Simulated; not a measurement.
**NiS2: a single-point run**

Aim: a sound single-point run of NiS2. The structure is shown as the input types it. The cell is built on a prototype (CdCl2 type) and needn't be the phase found in nature.

Program: an electronic-structure code. Level of theory: density functional or hybrid calculation with the settings of its input, plane waves (as first typed). These are calculated values, not measurements.

4 further runs of the same task are left out: 1 for a known fault of the program, 3 that didn't finish.

## 1. The structure to begin with

Symmetry: R-3m, No. 166, trigonal system. The conventional cell has a = 3.310 Å, b = 3.310 Å, c = 15.934 Å, α = 90.00°, β = 90.00°, γ = 120.00°. Around Ni (site symmetry -3m) lie 6 S at 2.25 Å. Around S (site symmetry 3m) lie 3 Ni at 2.25 Å.

Coordinates:

```xyz
3
Lattice="1.6551 0.9556 5.3112 -1.6551 0.9556 5.3112 0.0000 -1.9111 5.3112" Properties=species:S:1:pos:R:3 pbc="T T T"
Ni    0.0000    0.0000    0.0000
S     0.0000    0.0000    4.1327
S     0.0000    0.0000   11.8010
```

## 2. Input and run

Contents of input.yaml:

```yaml
crystal:
  lattice:
    - [1.6550653282, 0.9555524128, 5.3112369122]
    - [-1.6550653282, 0.9555524128, 5.3112369122]
    - [0.0, -1.9111048255, 5.3112369122]
  atoms:
    - { symbol: Ni, position: [0.0, 0.0, 0.0] }
    - { symbol: S, position: [0.2593667116, 0.2593667116, 0.2593667116] }
    - { symbol: S, position: [0.7406332884, 0.7406332884, 0.7406332884] }
kpoints:
  mp_grid: { grid: [4, 4, 4] }
hamiltonian:
  xc: hse06
scf:
  occupations: { method: fermi_dirac, width: 0.02 }
  n_extra_bands: 4
  convergence: { dr2_threshold: 1.0e-20 }
  max_iter: 60
output:
  forces: true
  stress: true
  eigenvalues: true
```

Run with:

```bash
dft run input.yaml --threads 4 --pin off --max-ram 3686MiB --backend cpu --events-out ev --progress --plain --runs-dir out
```

What happens when this is run?

The run converged and reported no error, with warnings (filled band counts differ across k points, stress exchange threshold loose). Its log warns: «output.stress: scf.exx.energy_threshold = 1e-6 eV is looser than the 3e-8 eV advised for a stress under a hybrid functional (1e-8 eV for each atom of the cell: 3) ...»

The suspect setting: scf.convergence.dr2_threshold is 1.0e-20. The risk: threshold needlessly tight. Once met, so tight a threshold does no harm; it costs cycles.

Run again and compare: delete scf.convergence.dr2_threshold (the default then holds).

Time and hardware: of two timed runs behind this (inputs of 3 atoms), the shorter took 24 s of wall time and the longer 30 s, on 4 threads (processor not recorded). Among them: HSE06 single point, 24 s. The program was a development build.
